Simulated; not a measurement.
Input

```yaml
crystal:
  lattice:
    - [0.0, 2.9366059054, 2.9366059054]
    - [2.9366059054, 0.0, 2.9366059054]
    - [2.9366059054, 2.9366059054, 0.0]
  atoms:
    - { symbol: Pt, position: [0.125, 0.125, 0.125] }
    - { symbol: Pt, position: [0.875, 0.875, 0.875] }
hamiltonian:
  xc: r2scan
  pseudopotentials:
    kind: paw
    paw:
      Pt: "pseudopotentials/Pt.paw"
basis:
  ecutwfc: 500
  fft_grid_basis: typed
kpoints:
  mp_grid: { grid: [11, 11, 11], shift: [0, 0, 0] }
magnetization:
  spin_polarized: false
scf:
  occupations: { method: fermi_dirac, width: 0.1 }
  lower_state_search: "off"
output:
  stress: true
  write_density: true
  write_potential: true
  elf: true
  volumetric_format: npy
```

and its output:

```
Engine: dft, x86_64-unknown-linux-gnu
Pseudopotentials: kind: paw
Pseudopotential: Pt, paw, valence charge 18, recommended cutoff 500 eV (meta_gga) 
Functional definition: r2SCAN
  parameter k0 = 0.174
  parameter k1 = 0.065
  parameter a1 = 4.9479
  exchange = r2scan_x(k0 = k0, k1 = k1, a1 = a1)
  correlation = r2scan_c
Crystal: 2 atoms, lattice volume = 50.649 Å³
Basis set: ecut = 500 eV, 1243 PW (Γ), exchange–correlation on 128×128×128 points (64 copies of the dense FFT grid, shifted against one another)
Bands: 22, of which v1, the nominal top of the filled ones, is band 18 counted from 1 (17 counted from 0)
Symmetry: 48 space group operations
Space group: Fd-3m (ITA 227), of the structure as read, at distance tolerance 3.7e-5 Å
k-points: 56 of 1331
Non-local potential: Pt, projectors of the file, l = 0: 3, l = 1: 2, l = 2: 2, l = 3: 1
PAW form: soft (Blöchl's): semilocal exchange-correlation on the pseudo side does not see the compensation charge
PAW frozen core: Pt, regenerated for the run's functional (the file was generated under x = pbe(κ = 0.804, μ = 0.2195149727645171), c = pbe(β = 0.06672455060314922))
PAW one-centre angular grid: Pt, 590 points (default); XC on 160 Gauss nodes
Initial density: superposition of atomic densities (neutral atoms: chi_scale 0, normalization atom), corrected by the library's trained network
Initial wavefunctions: pseudopotential atomic-orbital guess
Functional: x = r2scan, c = r2scan; τ floored in thin density (d = 2e-4 eV/Å³)
SCF iter   1: F=-25071.254580 eV  HF=-25071.300366 eV  |F-HF|=4.58e-2  |Δ(HF+E_count)|=         —  Δρ=1.12e-2  dr2=6.97e-2  dr2_τ=2.05e-2  ethr=1.77e-3  ⟨swp⟩=5.5  Hψ=5468  notcnv=0
SCF iter   2: F=-25071.284878 eV  HF=-25071.294790 eV  |F-HF|=9.91e-3  |Δ(HF+E_count)|=   5.58e-3  Δρ=6.37e-3  dr2=1.65e-2  dr2_τ=5.96e-3  ethr=1.94e-4  ⟨swp⟩=2.1  Hψ=2672  notcnv=0
SCF iter   3: F=-25071.293518 eV  HF=-25071.293819 eV  |F-HF|=3.01e-4  |Δ(HF+E_count)|=   9.71e-4  Δρ=9.52e-4  dr2=7.40e-4  dr2_τ=6.41e-5  ethr=4.59e-5  ⟨swp⟩=2.4  Hψ=2394  notcnv=0
SCF iter   4: F=-25071.293839 eV  HF=-25071.293858 eV  |F-HF|=1.89e-5  |Δ(HF+E_count)|=   3.96e-5  Δρ=2.38e-4  dr2=4.90e-5  dr2_τ=7.27e-7  ethr=2.06e-6  ⟨swp⟩=2.3  Hψ=2053  notcnv=0
SCF iter   5: F=-25071.293857 eV  HF=-25071.293857 eV  |F-HF|=1.41e-7  |Δ(HF+E_count)|=   1.24e-6  Δρ=2.20e-5  dr2=3.14e-7  dr2_τ=7.82e-9  ethr=1.36e-7  ⟨swp⟩=2.0  Hψ=1800  notcnv=0
SCF iter   6: F=-25071.293857 eV  HF=-25071.293857 eV  |F-HF|=1.40e-9  |Δ(HF+E_count)|=   4.29e-9  Δρ=1.54e-6  dr2=7.56e-10  dr2_τ=5.32e-11  ethr=2.78e-10  ⟨swp⟩=9.0  Hψ=8272  notcnv=0
SCF 1 converged in 6 iterations: F = -25071.293857 eV  dr2 = 7.56e-10
SCF converged after 6 iterations
Free energy (F): -25071.293857 eV
Harris-Foulkes:  -25071.293857 eV  (|F-HF|=1.40e-9)
Internal energy: -25071.129994 eV  (E = F + TS)
E sigma→0 (E₀):  -25071.211925 eV
Entropy (-TS):   -0.163863 eV (-81.932 meV/atom)
Fermi energy:    11.456656 eV
--- Per-component energies (eV) ---
  E_band       = -696.111985
  E_kinetic    = 1270.060780
  E_local      = -4873.104150  (includes V_loc(G=0)·N_el)
  E_nonlocal   = 405.430774
  E_hartree    = 1862.452319
  E_xc         = -495.882584
  E_vxc        = -669.247730  (∫ρ·V_xc dr)
  E_paw        = -18960.530334  (= ΣΔE_a)
  E_vpaw       = -597.448958  (= ΣTr[D̂ρ^β])
  E_aug_tail   = 0.000322  (compensation charges beyond the density's cutoff)
  E_vtau       = 43.291153  (kinetic-family band-sum trace: ∫τ·v_τ [+ j·A + Jᵃ·Aᵃ] dr)
  E_ewald      = -4279.094133
  E_core_change = -0.462989  (= ΣΔE_core)
  E_smearing   = -0.163863  (= −TS)
  E_closure    = 0.000000  (closes the sum)
  Σ components = -25071.293857   (vs F -25071.293857, Δ=0.00e0)
--- Stress (GPa, compression-positive) ---
       -8.002354       0.000000      -0.000000
        0.000000      -8.002354       0.000000
       -0.000000      -0.000000      -8.002354
  P = ⅓ Tr σ = -8.0024 GPa (-80.024 kbar)
--- Band table (eV; the first three rows and the last of 56) ---
  k-point 0: bands = ["-88.8394", "-88.7553", "-42.5812", "-42.5812", "-42.5812", "-42.2321", "-42.2321", "-42.2321", "4.6851", "7.1509", "7.1509", "7.2879", "7.2879", "7.2879", "9.7231", "9.7231", "9.7231", "11.3044", "11.3044", "22.0752", "22.2666", "23.0872"]
  k-point 1: bands = ["-88.8381", "-88.7566", "-42.5839", "-42.5839", "-42.5796", "-42.2340", "-42.2294", "-42.2294", "4.8038", "7.0414", "7.0414", "7.2773", "7.4368", "7.4368", "9.6696", "9.7062", "9.7062", "11.3058", "11.3058", "20.5746", "22.0179", "22.3773"]
  k-point 2: bands = ["-88.8345", "-88.7602", "-42.5911", "-42.5911", "-42.5752", "-42.2392", "-42.2222", "-42.2222", "5.1389", "6.9541", "6.9541", "7.2503", "7.6130", "7.6130", "9.5566", "9.6915", "9.6915", "11.2981", "11.2981", "18.2036", "21.4073", "21.4073"]
  k-point 55: bands = ["-88.8013", "-88.7935", "-42.6476", "-42.6407", "-42.4314", "-42.3854", "-42.1723", "-42.1657", "6.6040", "6.6832", "7.1890", "7.2405", "8.2991", "8.7252", "8.7403", "8.9782", "11.5761", "11.6552", "12.3947", "12.7682", "14.3857", "15.4277"]
```

Command:

```sh
dft run input.yaml --threads 1 --pin off --max-ram 3584MiB --backend cpu --events-out ev --progress --plain --runs-dir out
```

On 1 thread of Intel(R) Xeon(R) Platinum 8259CL CPU @ 2.50GHz (Skylake/Cascade Lake) (shared host) this took about 15 s of wall time and 15 s of CPU time.
